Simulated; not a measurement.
A trial cell of Ir₂Se₂S, before relaxation:

```cif
data_structure
_symmetry_space_group_name_H-M 'P 1'
_symmetry_Int_Tables_number 1
_cell_length_a 5.9068
_cell_length_b 5.9068
_cell_length_c 5.9068
_cell_angle_alpha 55.209
_cell_angle_beta 55.209
_cell_angle_gamma 55.209
_cell_volume 129.50
loop_
_atom_site_label
_atom_site_type_symbol
_atom_site_fract_x
_atom_site_fract_y
_atom_site_fract_z
_atom_site_occupancy
Ir1 Ir 0.84012 0.84012 0.84012 1
Ir2 Ir 0.15988 0.15988 0.15988 1
Se1 Se 0.70035 0.70035 0.70035 1
Se2 Se 0.29965 0.29965 0.29965 1
S1 S 0.50000 0.50000 0.50000 1
```

Computed with DFT PBE, scalar-relativistic, plane waves, PAW. Cutoff 420 eV, Gaussian smearing, Γ-centred meshes. Cell and atoms relax first on a coarse mesh, the cell is then made exact in the group found at 0.06 to 0.08 Å, and last on a converged mesh; the steps can't lower the symmetry of their start. Collinear spin, starting moments Ir 1.0 (×2) μB; the moments died out early, so the last step has no spin.

A guess keeps its type if space group and coordination stay and the shape of the cell changes little (axis ratios within about 15 %, angles within 6°); the volume may change.

Problem. Does it keep its structure type, or change into something else?

Solution. It doesn't keep its type. The symmetry stays R-3m (No. 166). The volume per atom shrinks by 15.2 %, from 25.9 to 22.0 Å³. The shortest distance goes from 2.09 Å (Ir–Se) to 2.31 Å (Ir–Se). The ratio c/a of the conventional cell changes by a factor of 1.97. Counting neighbours within 15 % of an atom's shortest distance, the start has Ir 1, S 8, Se 1 and the end Ir 4, S 6, Se 1. In detail, at the end Ir has 1 Se at 2.31 Å, 3 S at 2.46 Å and 3 Ir at 2.69 Å; around Se lie 1 Ir at 2.31 Å and 3 Se at 2.85 Å; S is surrounded by 6 Ir at 2.46 Å.

```cif
data_structure
_symmetry_space_group_name_H-M 'P 1'
_symmetry_Int_Tables_number 1
_cell_length_a 7.7994
_cell_length_b 7.7994
_cell_length_c 7.7994
_cell_angle_alpha 30.718
_cell_angle_beta 30.718
_cell_angle_gamma 30.718
_cell_volume 109.77
loop_
_atom_site_label
_atom_site_type_symbol
_atom_site_fract_x
_atom_site_fract_y
_atom_site_fract_z
_atom_site_occupancy
Ir1 Ir 0.80562 0.80562 0.80562 1
Ir2 Ir 0.19438 0.19438 0.19438 1
Se1 Se 0.70175 0.70175 0.70175 1
Se2 Se 0.29825 0.29825 0.29825 1
S1 S 0.50000 0.50000 0.50000 1
```

The last run used a 12×12×12 mesh for its 5-atom cell and Gaussian smearing of 0.10 eV. These runs have no spin–orbit coupling, which can matter for Ir. A structure relaxed within its symmetry needn't be a true minimum. Another cell of the same search, in Cc, lies 0.38 eV/atom lower, so this cell isn't the stable form at this level.

Cost: 4 of the runs behind this (PBE cell relaxation; inputs of 5 to 10 atoms) needed 98 s to 17 min of wall time each, on one thread of Intel Xeon at 2.7 GHz. Launch command: `dft run input.yaml --threads 1 --pin off --max-ram 2560MiB --backend cpu --events-out ev --progress --plain --runs-dir out`. The hosts were shared, and the program was a development build.
